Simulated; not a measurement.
LuP in the WC-type structure

Level of theory: DFT, PBE, scalar-relativistic, no spin polarisation; plane waves to 420 eV with PAW datasets, Γ-centred 10×10×10 mesh, 0.05 eV Gaussian smearing. The datasets are the program's generated set soft_2.

```yaml
crystal:
  lattice:
    - [3.81941, 0.00000, 0.00000]
    - [-1.90971, 3.30771, 0.00000]
    - [0.00000, 0.00000, 3.47572]
  atoms:
    - { symbol: Lu, position: [0.00000, 0.00000, 0.00000] }
    - { symbol: P, position: [0.66667, 0.33333, 0.50000] }
```

This is a trial structure: such lanthanide and actinide compounds mostly take the rock-salt structure.

The geometry was relaxed with PBE and stays fixed; the gap of the first row includes a band path, the others are on their meshes. A negative pressure means that the level wants a smaller cell.

```json
{"level": "PBE", "k-mesh": "10×10×10", "gap (eV)": "metal", "P (GPa)": "0.0", "f electrons (Löwdin)": "13.99", "rough cost (core-min)": "–"}
{"level": "LDA", "k-mesh": "10×10×10", "gap (eV)": "metal", "P (GPa)": "-5.9", "f electrons (Löwdin)": "13.99", "rough cost (core-min)": "0.14"}
{"level": "PBEsol", "k-mesh": "10×10×10", "gap (eV)": "metal", "P (GPa)": "-3.4", "f electrons (Löwdin)": "13.99", "rough cost (core-min)": "0.14"}
{"level": "PBE with spin–orbit coupling", "k-mesh": "10×10×10", "gap (eV)": "metal", "P (GPa)": "-0.3", "f electrons (Löwdin)": "13.99", "rough cost (core-min)": "0.8"}
```

(1) And under r²SCAN (10×10×10, 500 eV): gap, pressure?

Answer:

(1) Gap zero (metallic), pressure -0.5 GPa; cost roughly 21 core-seconds.

**Reading the ladder.**

To first order a pressure P at this geometry moves the equilibrium volume by ΔV/V ≈ P/B0, with B0 = 83 GPa from PBE's equation of state: PBE with spin–orbit coupling −0.28/83.1 = −0.3 %, about 21.9 Å³/atom; r²SCAN −0.48/83.1 = −0.6 %, about 21.8 Å³/atom; PBEsol −3.37/83.1 = −4.1 %, about 21.1 Å³/atom; LDA −5.94/83.1 = −7.1 %, about 20.4 Å³/atom (from 21.96). These are estimates, not relaxations, and those over 6 % overshoot where the cell shrinks, since it stiffens.

The pressures rise from LDA over PBEsol to PBE. The gradient terms favour an uneven density and so weaken the binding; PBEsol's are smaller than PBE's, and LDA has none.

Pressures are a third of the stress tensor's trace; costs are rough, on shared cores (Arm Neoverse V2).
